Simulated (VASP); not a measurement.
Crystal: Ti2Sn.

```
Ti Sn
1.0
     6.82000    0.00000    0.00000
    -3.41000    5.90629    0.00000
     0.00000    0.00000    4.02000
Ti Sn
6 3
Cartesian
  1.7459 0.0000 0.0000
  2.5370 4.3943 0.0000
  -0.8730 1.5120 0.0000
  4.0511 0.0000 2.0100
  -2.0255 3.5083 2.0100
  1.3845 2.3980 2.0100
  0.0000 3.9375 0.0000
  3.4100 1.9688 0.0000
  0.0000 0.0000 2.0100
```

The cell was built by a generator and needn't be a form met in nature.

| Property | Result |
| --- | --- |
| Program | VASP 6.6.1 |
| Task | relaxation of cell and atoms |
| Functional | PBE |
| Potentials or basis | VASP PAW PBE potentials, release 64 (Ti_sv, Sn_d) |
| Cutoff | 520 eV |
| k mesh | 3 × 3 × 4 |
| Occupations | gaussian, width 0.15 eV |
| Spin | no spin polarisation |

At the start: pressure 11.6 GPa; volume 17.99 Å³/atom.

Task: How do energy, volume and symmetry change on relaxing?

Result: Over 17 steps the energy falls by 152.1 meV/atom and the volume is 19.25 Å³/atom (+7.0 %); space group P-62m (No. 189, to 0.05 Å).

The path:
| step | energy change (eV) | largest force (eV/Å) | pressure (GPa) | volume (Å³) |
| --- | --- | --- | --- | --- |
| 1 | 0.0000 | 1.3577 | 11.61 | 161.93 |
| 2 | -0.5629 | 0.4440 | -10.35 | 193.90 |
| 3 | -0.9834 | 0.0601 | -2.39 | 180.40 |
| 4 | -0.9876 | 0.0981 | -2.24 | 179.92 |
| 5 | -1.1239 | 0.5016 | -0.42 | 175.65 |
| 6 | -1.1154 | 0.8931 | 1.37 | 173.03 |
| 7 | -1.1393 | 0.6191 | 0.78 | 174.37 |
| 8 | -1.2091 | 0.6195 | -0.05 | 175.10 |
| 9 | -1.2812 | 0.3970 | -2.07 | 176.94 |
| 10 | -1.3333 | 0.2266 | -1.11 | 174.90 |
| 11 | -1.3425 | 0.2558 | -0.82 | 174.54 |
| 12 | -1.3487 | 0.2288 | -0.50 | 173.82 |
| 13 | -1.3499 | 0.2123 | 0.32 | 172.37 |
| 14 | -1.3523 | 0.2760 | 0.11 | 172.99 |
| 15 | -1.3527 | 0.2329 | -0.03 | 172.84 |
| 16 | -1.3602 | 0.1985 | 0.14 | 172.94 |
| 17 | -1.3693 | 0.0790 | 0.06 | 173.22 |

Final structure:
```
CELL_PARAMETERS angstrom
7.44286 0.00000 0.00000
-3.72143 6.44571 0.00000
0.00000 0.00000 3.61057
ATOMIC_POSITIONS crystal
Ti 0.26917 0.00000 0.00000
Ti 0.73083 0.73083 0.00000
Ti 0.00000 0.26917 0.00000
Ti 0.60085 0.00000 0.50000
Ti 0.00000 0.60085 0.50000
Ti 0.39915 0.39915 0.50000
Sn 0.33333 0.66667 0.00000
Sn 0.66667 0.33333 0.00000
Sn 0.00000 0.00000 0.50000
```

Caveat: the k mesh is coarse (spacing up to 0.39 Å⁻¹), so the values aren't converged.

The PBE cell relaxation behind this (9 atoms in its input) took 36 min on one MPI rank of Intel Xeon Platinum 8488C (Sapphire Rapids). Command: `mpirun -np 1 vasp_std > vasp.out`. The host was shared with other jobs, which can slow a run.
